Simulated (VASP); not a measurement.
# Na3Cl (P1) in VASP: single point with PBE

Aim: the single point of Na3Cl with PBE.

All numbers are computed with VASP 6.6.1; they aren't measurements. Logs are shortened: lines on timing, memory, paths and dates and some standing lists are left out, and cuts for length are marked.

### 1 The structure

The typed cell holds 8 atoms: a = 5.244 Å, b = 5.221 Å, c = 9.125 Å, α = 90.12°, β = 90.95°, γ = 119.18°.

The cell was built by a generator and needn't be a form met in nature.

### 2 Single point, PBE

The input, INCAR:

```
PREC = Accurate
ENCUT = 520
EDIFF = 1E-6
ISMEAR = -1
SIGMA = 0.1
LREAL = False
LASPH = True
NELM = 100
ALGO = Fast
ISIF = 2
LWAVE = False
LCHARG = False
GGA = PE
NBANDS = 38
```

The input, KPOINTS:

```
Automatic mesh
0
Gamma
  4 4 2
  0 0.5 0.5
```

The input, POSCAR:

```
Na3Cl
1.0
    5.2439621900      0.0438771600     -0.0431489600
   -2.5839823900      4.5369783000     -0.0054770900
   -0.0761726600     -0.0551415600      9.1249324300
Cl Na
2 6
Direct
    0.3034140000      0.6296320000      0.2343780000
    0.7241880000      0.3711460000      0.7513950000
    0.9829370000      0.0129550000      0.2885770000
    0.9831400000      0.9916720000      0.7676560000
    0.2853580000      0.6863250000      0.5986530000
    0.6924320000      0.3065170000      0.0688120000
    0.3851820000      0.6378170000      0.8993330000
    0.7168870000      0.3792580000      0.3973440000
```

Potentials or basis: VASP PAW PBE potentials, release 64 (Cl, Na_pv).

Run with:

```bash
cat potpaw_PBE.64/Cl/POTCAR potpaw_PBE.64/Na_pv/POTCAR > POTCAR
mpirun -np 1 vasp_std > vasp.out
```

OUTCAR:

```text
PREC = Accurate
   ENCUT = 520
   EDIFF = 1E-6
   ISMEAR = -1
   LREAL = False
   LASPH = True
   NELM = 100
   ISIF = 2
   GGA = PE

 ion  position               nearest neighbor table
   1  0.303  0.630  0.234-
   2  0.724  0.371  0.751-
   3  0.983  0.013  0.289-
   4  0.983  0.992  0.768-
   5  0.285  0.686  0.599-
   6  0.692  0.307  0.069-
   7  0.385  0.638  0.899-
   8  0.717  0.379  0.397-

  LATTYP: Found a triclinic cell.
 ALAT       =     5.2973666830
 B/A-ratio  =     0.9856260799
 C/A-ratio  =     1.7226326791
 COS(alpha) =     0.0021686119
 COS(beta)  =     0.0185955737
 COS(gamma) =     0.5029213721

  Lattice vectors:

 A1 = (  -2.6599798000,  -4.5808554600,   0.0486260500)
 A2 = (   2.5839823900,  -4.5369783000,   0.0054770900)
 A3 = (  -0.0761726600,  -0.0551415600,   9.1249324300)

Analysis of symmetry for initial positions (statically):
=====================================================================
 Subroutine PRICEL returns:
 Original cell was already a primitive cell.

 Routine SETGRP: Setting up the symmetry group for a
 triclinic supercell.

 Subroutine GETGRP returns: Found  1 space group operations
 (whereof  1 operations were pure point group operations)
 out of a pool of  2 trial point group operations.

The static configuration has the point symmetry C_1 .

Analysis of symmetry for dynamics (positions and initial velocities):
=====================================================================
 Subroutine PRICEL returns:
 Original cell was already a primitive cell.

 Routine SETGRP: Setting up the symmetry group for a
 triclinic supercell.

 Subroutine GETGRP returns: Found  1 space group operations
 (whereof  1 operations were pure point group operations)
 out of a pool of  2 trial point group operations.

The dynamic configuration has the point symmetry C_1 .

 Subroutine INISYM returns: Found  1 space group operations
 (whereof  1 operations are pure point group operations),
 and found     1 'primitive' translations

----------------------------------------------------------------------------------------

                                     Primitive cell

  volume of cell :     218.1100

  direct lattice vectors                    reciprocal lattice vectors
     5.243962190  0.043877160 -0.043148960     0.189809369  0.108106385  0.002237763
    -2.583982390  4.536978300 -0.005477090    -0.001824753  0.219373332  0.001310431
    -0.076172660 -0.055141560  9.124932430     0.000896454  0.000642877  0.109601221

  length of vectors
     5.244323263  5.221222758  9.125416961     0.218448151  0.219384835  0.109606772

  position of ions in fractional coordinates (direct lattice)
     0.303414000  0.629632000  0.234378000
     0.724188000  0.371146000  0.751395000
     0.982937000  0.012955000  0.288577000
     0.983140000  0.991672000  0.767656000
     0.285358000  0.686325000  0.598653000
     0.692432000  0.306517000  0.068812000
     0.385182000  0.637817000  0.899333000
     0.716887000  0.379258000  0.397344000

  ion indices of the primitive-cell ions
   primitive index   ion index
                 1           1
                 2           2
                 3           3
                 4           4
                 5           5
                 6           6
                 7           7
                 8           8

----------------------------------------------------------------------------------------

 KPOINTS: Automatic mesh

Automatic generation of k-mesh.
 Grid dimensions read from file:
 generate k-points for:    4    4    2

 Generating k-lattice:

  Cartesian coordinates                     Fractional coordinates (reciprocal lattice)
     0.047452342  0.027026596  0.000559441     0.250000000  0.000000000 -0.000000000
    -0.000456188  0.054843333  0.000327608    -0.000000000  0.250000000  0.000000000
     0.000448227  0.000321438  0.054800610     0.000000000 -0.000000000  0.500000000

  Length of vectors
     0.054612038  0.054846209  0.054803386

  Shift w.r.t. Gamma in fractional coordinates (k-lattice)
     0.000000000  0.500000000  0.500000000

 Subroutine IBZKPT returns following result:
 ===========================================

 Found     16 irreducible k-points:

 Following reciprocal coordinates:
            Coordinates               Weight
  0.000000  0.125000  0.250000      2.000000
  0.250000  0.125000  0.250000      2.000000
  0.500000  0.125000  0.250000      2.000000
 -0.250000  0.125000  0.250000      2.000000
  0.000000  0.375000  0.250000      2.000000
  0.250000  0.375000  0.250000      2.000000
[... 8 lines left out ...]
  0.500000 -0.125000  0.250000      2.000000
 -0.250000 -0.125000  0.250000      2.000000
   k-points           NKPTS =     16   k-points in BZ     NKDIM =     16   number of bands    NBANDS=     38
   number of dos      NEDOS =    301   number of ions     NIONS =      8
   total plane-waves  NPLWV = 112000
   dimension x,y,z NGX =    40 NGY =   40 NGZ =   70
   dimension x,y,z NGXF=    80 NGYF=   80 NGZF=  140
   ions per type =               2   6
   NGX,Y,Z   is equivalent  to a cutoff of  12.68, 12.74, 12.75 a.u.
   NGXF,Y,Z  is equivalent  to a cutoff of  25.36, 25.47, 25.51 a.u.
 SYSTEM =  unknown system
   PREC   = accura    normal or accurate (medium, high low for compatibility)
   ISTART =      0    job   : 0-new  1-cont  2-samecut
   ICHARG =      2    charge: 1-file 2-atom 10-const
   ISPIN  =      1    spin polarized calculation?
   LNONCOLLINEAR =      F non collinear calculations
   LSORBIT =      F    spin-orbit coupling
   LASPH  =      T    aspherical Exc in radial PAW
   ENCUT  =  520.0 eV  38.22 Ry    6.18 a.u.   9.75  9.71 16.97*2*pi/ulx,y,z
   NELM   =    100;   NELMIN=  2; NELMDL= -5     # of ELM steps
   EDIFF  = 0.1E-05   stopping-criterion for ELM
   LREAL  =      F    real-space projection
   EDIFFG = 0.1E-04   stopping-criterion for IOM
   NSW    =      0    number of steps for IOM
   IBRION =     -1    ionic relax: 0-MD 1-quasi-New 2-CG
   NFREE  =      0    steps in history (QN), initial steepest desc. (CG)
   ISIF   =      2    stress and relaxation
   ISYM   =      2    0-nonsym 1-usesym 2-fastsym
   POTIM  = 0.5000    time-step for ionic-motion
   TEBEG  =    0.0;   TEEND  =   0.0 temperature during run
   PSTRESS=    0.0 pullay stress
   NELECT =      56.0000    total number of electrons
   NUPDOWN=      -1.0000    fix difference up-down
   EMIN   =  10.00;   EMAX   =-10.00  energy-range for DOS
   EFERMI =   0.00;   METHOD = LEGACY
   ISMEAR =    -1;   SIGMA  =   0.10  broadening in eV -4-tet -1-fermi 0-gaus
   EFERMI_NEDOS =   21; number of points for ismear=-14 and -15
   IALGO  =     68    algorithm
   IMIX   =      4    mixing-type and parameters
     AMIX     =   0.40;   BMIX     =  1.00
     AMIX_MAG =   1.60;   BMIX_MAG =  1.00
  volume/ion in A,a.u.               =      27.26       183.98
  Fermi-wavevector in a.u.,A,eV,Ry     =   1.040509  1.966276 14.730457  1.082658
  Thomas-Fermi vector in A             =   2.175087
   LORBIT       =      0    0 simple, 1 ext, 2 COOP (PROOUT), +10 PAW based schemes
   GGA     = PE    functional components
   LHFCALC =     F    Hartree Fock is set to
   AEXX    =    0.0000 exact exchange contribution
   IVDW    =     0    specifies the selected vdW correction
   LEPSILON=     F    determine dielectric tensor
   LRPA    =     F    only Hartree local field effects (RPA)
 non-spin polarized calculation
 RMM-DIIS sequential band-by-band and
  energy-cutoff  :      520.00
  volume of cell :      218.11
 maximum number of plane-waves:      5889
 NGX is ok and might be reduce to    40
   NGX = 19   NGY = 19   NGZ = 33

 number of electron      55.9999989 magnetization

 Free energy of the ion-electron system (eV)
  ---------------------------------------------------
  ext. energy  EPLUGINS =         0.00000000
  ---------------------------------------------------
  free energy    TOTEN  =       -15.47888519 eV

  energy without entropy =      -15.38540662  energy(sigma->0) =      -15.43214590

 E-fermi :   2.3814     XC(G=0):  -7.4612

 val. band max:        2.3161580207   @ k =   0.2500   0.3750   0.2500
 cond. band min:       2.4518744210   @ k =   0.2500   0.3750   0.2500
 fundamental gap:      0.1357164003
 Fermi energy:         2.3813810829

 k-point     1 :       0.0000    0.1250    0.2500
  band No.  band energies     occupation
      1     -23.5657      2.00000
      2     -23.5118      2.00000
      3     -23.5069      2.00000
      4     -23.4963      2.00000
      5     -23.4722      2.00000
      6     -23.4626      2.00000
[... 30 lines left out ...]
     37       7.0231      0.00000
     38       7.3468      0.00000

 k-point     2 :       0.2500    0.1250    0.2500
  band No.  band energies     occupation
      1     -23.5662      2.00000
      2     -23.5126      2.00000
      3     -23.5067      2.00000
      4     -23.4970      2.00000
      5     -23.4730      2.00000
      6     -23.4626      2.00000
[... 30 lines left out ...]
     37       6.6934      0.00000
     38       7.1747      0.00000

 k-point     3 :       0.5000    0.1250    0.2500
  band No.  band energies     occupation
      1     -23.5666      2.00000
      2     -23.5127      2.00000
      3     -23.5070      2.00000
      4     -23.4971      2.00000
      5     -23.4732      2.00000
      6     -23.4631      2.00000
[... 30 lines left out ...]
     37       6.7199      0.00000
[... 453 lines left out ...]
 k-point    15 :       0.5000   -0.1250    0.2500
  band No.  band energies     occupation
      1     -23.5666      2.00000
      2     -23.5130      2.00000
      3     -23.5064      2.00000
      4     -23.4974      2.00000
      5     -23.4731      2.00000
      6     -23.4630      2.00000
[... 30 lines left out ...]
     37       6.7931      0.00000
     38       7.1454      0.00000

 k-point    16 :      -0.2500   -0.1250    0.2500
  band No.  band energies     occupation
      1     -23.5664      2.00000
      2     -23.5119      2.00000
      3     -23.5063      2.00000
      4     -23.4976      2.00000
      5     -23.4730      2.00000
      6     -23.4631      2.00000
[... 30 lines left out ...]
     37       6.5681      0.00000
     38       7.1024      0.00000

------------------------ aborting loop because EDIFF is reached ----------------------------------------

  FORCE on cell =-STRESS in cart. coord.  units (eV):
  Direction    XX          YY          ZZ          XY          YZ          ZX
  --------------------------------------------------------------------------------------
  -------------------------------------------------------------------------------------
  Total        2.3427640      3.5009852      3.9496592     -0.4325198      0.0161817      0.4438624
  in kB       17.2093147     25.7172964     29.0131350     -3.1771742      0.1188666      3.2604941
  external PRESSURE =      23.9799154 kB  Pullay stress =       0.0000000 kB

 VOLUME and BASIS-vectors are now :
 -----------------------------------------------------------------------------
  energy-cutoff  :      520.00
  volume of cell :      218.11
      direct lattice vectors                 reciprocal lattice vectors
     5.243962190  0.043877160 -0.043148960     0.189809369  0.108106385  0.002237763
    -2.583982390  4.536978300 -0.005477090    -0.001824753  0.219373332  0.001310431
    -0.076172660 -0.055141560  9.124932430     0.000896454  0.000642877  0.109601221

 POSITION                                       TOTAL-FORCE (eV/Angst)
 -----------------------------------------------------------------------------------
     -0.05372      2.85702      2.12214        -0.077868     -0.040562     -0.038079
      2.78134      1.67422      6.82315         0.003988      0.036876      0.024579
      5.09903      0.08599      2.59076         0.303597     -0.036552     -0.136036
      2.53461      4.50000      6.95696         0.093692      0.094714     -0.143202
     -0.32265      3.09335      5.44660         0.135470      0.101952     -0.773614
      2.83381      1.41725      0.59635         0.017448      0.001814     -0.386198
      0.30327      2.86107      8.18624        -0.131752     -0.081093      0.825386
      2.74907      1.73023      3.59273        -0.344575     -0.077150      0.627163
 -----------------------------------------------------------------------------------
    total drift:                                0.000989     -0.000393      0.001636

  FREE ENERGIE OF THE ION-ELECTRON SYSTEM (eV)
  ---------------------------------------------------
  free  energy   TOTEN  =       -15.4788851861 eV

  energy  without entropy=      -15.3854066211  energy(sigma->0) =      -15.43214590
```

It took 2.1 min on 1 thread of Intel Xeon Platinum 8488C (Sapphire Rapids), shared host; peak memory 0.35 GiB.

What came out:

| Quantity | Value |
| --- | --- |
| Free energy | -15.4789 eV |
| Pressure | 2.4 GPa |
| Largest force | 0.840 eV/Å |
| Band gap on the k mesh | 0.14 eV, direct |

Forces on the atoms (eV/Å):
```
Cl  -0.078 -0.041 -0.038
Cl   0.004  0.037  0.025
Na   0.304 -0.037 -0.136
Na   0.094  0.095 -0.143
Na   0.135  0.102 -0.774
Na   0.017  0.002 -0.386
Na  -0.132 -0.081  0.825
Na  -0.345 -0.077  0.627
```

Stress tensor (GPa, compression positive):
```
 1.72 -0.32  0.33
-0.32  2.57  0.01
 0.33  0.01  2.90
```

A k mesh can miss the band edges.
